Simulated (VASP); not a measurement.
A VASP 6.6.1 single-point calculation on TlBr

INCAR

```
PREC = Accurate
NELM = 56
BMIX = 0.0001
LREAL = .FALSE.
ISIF = 2
AMIX = 3
ENCUT = 520
SIGMA = 0.02
ISMEAR = -1
LASPH = .TRUE.
EDIFF = 1E-7
IBRION = -1
GGA = PE
IMIX = 1
LCHARG = .FALSE.
NBANDS = 17
NSW = 0
LWAVE = .FALSE.
```

KPOINTS

```
KPOINTS created by Atomic Simulation Environment
0
Gamma
6 6 6
0 0 0
```

POSCAR

```
Tl Br
 1.0000000000000000
     0.0000000000000000    3.3407209153999999    3.3407209153999999
     3.3975131709999999    0.0000000000000000    3.3407209153999999
     3.3975131709999999    3.3407209153999999    0.0000000000000000
 Tl  Br
   1   1
Cartesian
  0.0000000000000000  0.0000000000000000  0.0000000000000000
  3.3975131709999999  3.3407209153999995  3.3407209153999995
```

The recommended PBE PAW datasets give the neutral cell 20 valence electrons.

Command

```
mpirun -np 1 vasp_std
```

OSZICAR

```
N       E                     dE             d eps       ncg     rms          rms(c)
DAV:   1     0.971476759306E+02    0.97148E+02   -0.94443E+03  1036   0.100E+03
DAV:   2    -0.166327001154E+01   -0.98811E+02   -0.95695E+02  1247   0.215E+02
DAV:   3    -0.584861314131E+01   -0.41853E+01   -0.41733E+01  1239   0.385E+01
DAV:   4    -0.587564472724E+01   -0.27032E-01   -0.27028E-01  1333   0.367E+00
DAV:   5    -0.587592274452E+01   -0.27802E-03   -0.27802E-03  1341   0.362E-01    0.274E+00
DAV:   6    -0.173610995075E+02   -0.11485E+02   -0.56119E+01  1024   0.296E+01    0.147E+01
DAV:   7    -0.928249161696E+03   -0.91089E+03   -0.63278E+03  1915   0.235E+02    0.299E+03
DAV:   8    -0.230340225345E+05   -0.22106E+05   -0.13653E+05  1850   0.197E+03    0.899E+03
DAV:   9    -0.129219085020E+06   -0.10619E+06   -0.30116E+05  2002   0.289E+03    0.187E+04
DAV:  10    -0.603859457873E+06   -0.47464E+06   -0.77980E+05  2040   0.928E+03    0.382E+04
```

Standard output (part)

```
POSCAR found type information on POSCAR TlBr
 POSCAR found :  2 types and       2 ions
 LDA part: xc-table for (Slater+PW92), standard interpolation
 POSCAR, INCAR and KPOINTS ok, starting setup
 WAVECAR not read
 entering main loop
|     EEEEEEE  RRRRRR   RRRRRR   OOOOOOO  RRRRRR      ###     ###     ###     |
|     E        R     R  R     R  O     O  R     R     ###     ###     ###     |
|     E        R     R  R     R  O     O  R     R     ###     ###     ###     |
|     EEEEE    RRRRRR   RRRRRR   O     O  RRRRRR       #       #       #      |
|     E        R    R   R    R   O     O  R    R      ###     ###     ###     |
|     EEEEEEE  R     R  R     R  OOOOOOO  R     R     ###     ###     ###     |
|     ERROR FEXCP: supplied Exchange-correletion table                        |
|      is too small, maximal index : 8033                                     |
|       ---->  I REFUSE TO CONTINUE WITH THIS SICK JOB ... BYE!!! <----       |
```

VASP stopped with an error.

The fault: mixing far too strong.

The run took about 12 s on one core of a shared host (Intel Xeon 6975P-C) and held 0.2 GiB at most.
